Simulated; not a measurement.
Computed with DFT PBE, scalar-relativistic, plane waves, PAW. Settings: cutoff 420 eV, Γ-centred meshes spaced at most about 0.3 Å⁻¹, and about 0.25 Å⁻¹ or finer for metals (2π included), Gaussian smearing. No spin polarisation in the final relaxations.

Temperature and zero-point effects are left out. All come from trial cells, and lower structures may exist.

**Question.** Order these relaxed structures of Li₂SeF by energy, lowest first, with the energy over the lowest of them.
1.

```
Li Se F
1.0
     3.24859    0.00000    0.00000
    -1.62430    2.81336    0.00000
     0.00000    0.00000    6.68040
Li Se F
2 1 1
Direct
  0.33333 0.66667 0.08864
  0.66667 0.33333 0.45802
  0.66667 0.33333 0.84209
  0.33333 0.66667 0.36125
```

2.

```
Li Se F
1.0
     1.56647    0.90440    6.15448
    -1.56647    0.90440    6.15448
     0.00000   -1.80880    6.15448
Li Se F
2 1 1
Direct
  0.27189 0.27189 0.27189
  0.72811 0.72811 0.72811
  0.50000 0.50000 0.50000
  0.00000 0.00000 0.00000
```

**Answer.** 2 (0 meV/atom), 1 (22 meV/atom). Forms: 2 R-3m; 1 P3m1. Counting F or Se atoms around Li (for each partner element, those within 1.25 times its shortest distance or 1.15 times the sum of covalent radii, where it is the nearest in units of that sum or under 1.3): cell 2 has Li 6; cell 1 has Li 4.

In R-3m, P3m1 an odd number of electrons in the primitive cell allows no gap without spin; a larger cell or a magnetic state could open one. Cells relaxed within their symmetry can be saddle points. Some types were kept out of the candidates beforehand, so the set may lack a known form.

Timing: of two of the runs behind this (PBE cell relaxation; inputs of 4 atoms), the shorter needed 90 s of wall time and the longer 2.5 min, on one thread of Arm Neoverse V1. Launch command: `dft run input.yaml --threads 1 --pin off --max-ram 2560MiB --backend cpu --events-out ev --progress --plain --runs-dir out`. The hosts were shared, so the times are rough. The program was a development build.
